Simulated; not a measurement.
A trial form of CuGe3Sb2I

The calculation used an electronic-structure code, DFT PBE, scalar-relativistic, plane waves, PAW. Cutoff 420 eV, Gaussian smearing, Γ-centred meshes. Cell and atoms relax first on a coarse mesh, the cell is then made exact in the group found at 0.06 to 0.08 Å, and last on a converged mesh; the steps can't lower the symmetry of their start. Collinear spin, starting moments Cu 1.0 μB; the moments died out early, so the last step has no spin.

The cell of CuGe3Sb2I is invented: random cell by space group and Wyckoff sites (Pmm2, No. 25). Lengths were set from tabulated atomic sizes, so they are only a guess.

```
CELL_PARAMETERS angstrom
6.52712 0.00000 0.00000
0.00000 8.56367 0.00000
0.00000 0.00000 3.75070
ATOMIC_POSITIONS crystal
Cu 0.50000 0.50000 0.35773
Ge 0.50000 0.74683 0.75678
Ge 0.50000 0.25317 0.75678
Ge 0.00000 0.00000 0.04875
Sb 0.00000 0.84185 0.47391
Sb 0.00000 0.15815 0.47391
I 0.50000 0.00000 0.26886
```

The zero of energy is the elements' standard structures at the same level; no fitted shifts are applied.

Question: What does it relax into?

Answer: The symmetry stays Pmm2 (No. 25). The volume per atom shrinks by 13.5 %, from 29.9 to 25.9 Å³. The shortest distance goes from 2.09 Å (Ge–Sb) to 2.52 Å (Cu–Ge). The end is written in a standard setting, so origin, axes and order of atoms can differ from the start's. Conventional cell: a = 4.100 Å, b = 10.014 Å, c = 4.415 Å. Cu has 4 Ge at 2.52–2.66 Å and 4 Sb at 2.94 Å; Ge on a site of symmetry m has 2 Cu at 2.52–2.66 Å, 1 Ge at 2.71 Å and 2 Sb at 2.73 Å; Ge on a site of symmetry mm2 is surrounded by 4 I at 3.00–3.03 Å and 2 Sb at 3.01 Å; Sb has 2 Ge at 2.73 Å, 2 Cu at 2.94 Å and 1 Ge at 3.01 Å; I has 4 Ge at 3.00–3.03 Å.

```cif
data_structure
_symmetry_space_group_name_H-M 'Pmm2'
_symmetry_Int_Tables_number 25
_cell_length_a 4.1005
_cell_length_b 10.0136
_cell_length_c 4.4148
_cell_angle_alpha 90.000
_cell_angle_beta 90.000
_cell_angle_gamma 90.000
_cell_volume 181.27
loop_
_atom_site_label
_atom_site_type_symbol
_atom_site_symmetry_multiplicity
_atom_site_Wyckoff_symbol
_atom_site_fract_x
_atom_site_fract_y
_atom_site_fract_z
_atom_site_occupancy
Cu1 Cu 1 d 0.50000 0.50000 0.41587 1
Ge1 Ge 2 h 0.50000 0.63540 0.93508 1
Ge2 Ge 1 a 0.00000 0.00000 0.61853 1
Sb1 Sb 2 g 0.00000 0.70112 0.55462 1
I1 I 1 c 0.50000 0.00000 0.12291 1
```

Question: Give its energy and gap.

Answer: The formation energy is +0.16 eV/atom. The gap on the 8×4×8 mesh of the 7-atom cell is 0 eV (a metal).

It can't be a ground state, since the elements alone are lower.

The last run used Gaussian smearing of 0.10 eV. Spin–orbit coupling, which can matter for I and Sb, is left out. No Hubbard U is applied to the 3d shell of Cu. The reference form of I is held partly by dispersion forces, which this level lacks. Symmetry constrained the relaxation, so the result can be a saddle point.

Time and hardware: of two of the runs behind this (PBE cell relaxation; inputs of 7 atoms), the shorter took 5.5 min of wall time and the longer 7.6 min, on 1 to 4 threads of Intel Xeon Platinum 8259CL (Skylake/Cascade Lake). Launch command of the longer: `dft run input.yaml --threads 1 --pin off --max-ram 2560MiB --backend cpu --events-out ev --progress --plain --runs-dir out`. The hosts were shared, and the program was a development build.
